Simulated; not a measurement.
**Relaxing zinc (diamond)**

All numbers below come from DFT, r2SCAN, plane waves (500 eV) with PAW, scalar-relativistic. (PAW data from PBE, frozen cores regenerated.)

k-point mesh 10×10×10, Fermi-Dirac smearing 0.1 eV, no spin polarisation. Cell and atoms relax.

Starting structure:

```yaml
crystal:
  lattice:
    - [0.0, 2.7383746181, 2.7383746181]
    - [2.7383746181, 0.0, 2.7383746181]
    - [2.7383746181, 2.7383746181, 0.0]
  atoms:
    - { symbol: Zn, position: [0.125, 0.125, 0.125] }
    - { symbol: Zn, position: [0.875, 0.875, 0.875] }
hamiltonian:
  xc: r2scan
  pseudopotentials:
    kind: paw
    paw:
      Zn: "pseudopotentials/Zn.paw"
basis:
  ecutwfc: 500
  fft_grid_basis: typed
kpoints:
  mp_grid: { grid: [10, 10, 10], shift: [0, 0, 0] }
magnetization:
  spin_polarized: false
scf:
  occupations: { method: fermi_dirac, width: 0.1 }
relax:
  max_steps: 60
  f_tol: 0.01
  cell: {}
```

Task: What cell does the relaxation end in?

Result: Fd-3m with a = 5.687 Å; 22.99 Å³ per atom against 20.53 at the start (12.0 %).

Task: How much energy does the relaxation gain?

Result: 35.2 meV per atom.

The r2SCAN relaxation behind this (2 atoms in its input) needed 39 s on one thread of Intel Xeon Platinum 8259CL (Skylake/Cascade Lake). Launch command: `dft run input.yaml --threads 1 --pin off --max-ram 3584MiB --backend cpu --events-out ev --progress --plain --runs-dir out`. The host was shared, and the program was a development build.
